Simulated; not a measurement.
The elements of this relaxed trial crystal are hidden behind letters.

```
lattice vectors (Å)
   4.3977    0.0000    0.0000
   0.0000    4.3977    0.0000
   0.0000    0.0000   12.3927
fractional positions
X 0.0000 0.0000 0.7514
X 0.5000 0.5000 0.0000
X 0.0000 0.0000 0.2486
Z 0.5000 0.5000 0.5000
Q 0.5000 0.0000 0.8757
Q 0.0000 0.5000 0.1243
Q 0.5000 0.0000 0.3726
Q 0.0000 0.5000 0.6274
```

The calculation used DFT PBE, scalar-relativistic, plane waves, PAW. Cutoff 420 eV, Γ-centred 8×8×4 mesh (8-atom cell), Gaussian smearing of 0.01 eV, no spin polarisation.

- Space group: P-4m2 (No. 115)
- Conventional cell: a = 4.398 Å, c = 12.393 Å
- Volume per atom: 29.96 Å³
- Density: 5.91 g/cm³
- Formation energy: −0.527 eV/atom
- Gap on the 8×8×4 mesh of the 8-atom cell: 0.09 eV

Energies are uncorrected and count from the elements' standard states at the same level.

**Question.** X is a d-block element of period 5, Z is a d-block element of period 6 and Q is a p-block element of period 4. Which elements are they?

**Answer.** X = Cd, Z = Hg, Q = Se, so the formula is Cd3HgSe4. Density times volume gives a mean mass of 5.91 × 29.96/1.6605 = 106.6 u per atom, and this set has 106.7 u. Cd on a site of symmetry 2mm is surrounded by 4 Se at 2.68 Å; Hg has 4 Se at 2.71 Å; around Se on its first site lie 4 Cd at 2.68 Å; 2 more sites not described. Other sets within the hints have nearly the same mass, so mass alone doesn't settle it; this one was computed.

Spin–orbit coupling, which can matter for Hg, is left out. Kohn–Sham gaps at this level usually fall short of measured ones. The missing spin–orbit coupling can work the other way here. A structure relaxed within its symmetry needn't be a true minimum.

Wall times with 8 atoms in the input, where recorded: PBE single point, 4.1 s; PBE cell relaxation, 37 s. They ran on 4 threads of Intel Xeon Platinum 8259CL (Skylake/Cascade Lake). Launch command: `dft run input.yaml --threads 4 --pin off --max-ram 8192MiB --backend cpu --events-out ev --progress --plain --runs-dir out`. The times give a sense of scale, and aren't a controlled comparison. The hosts were shared, and the program was a development build.
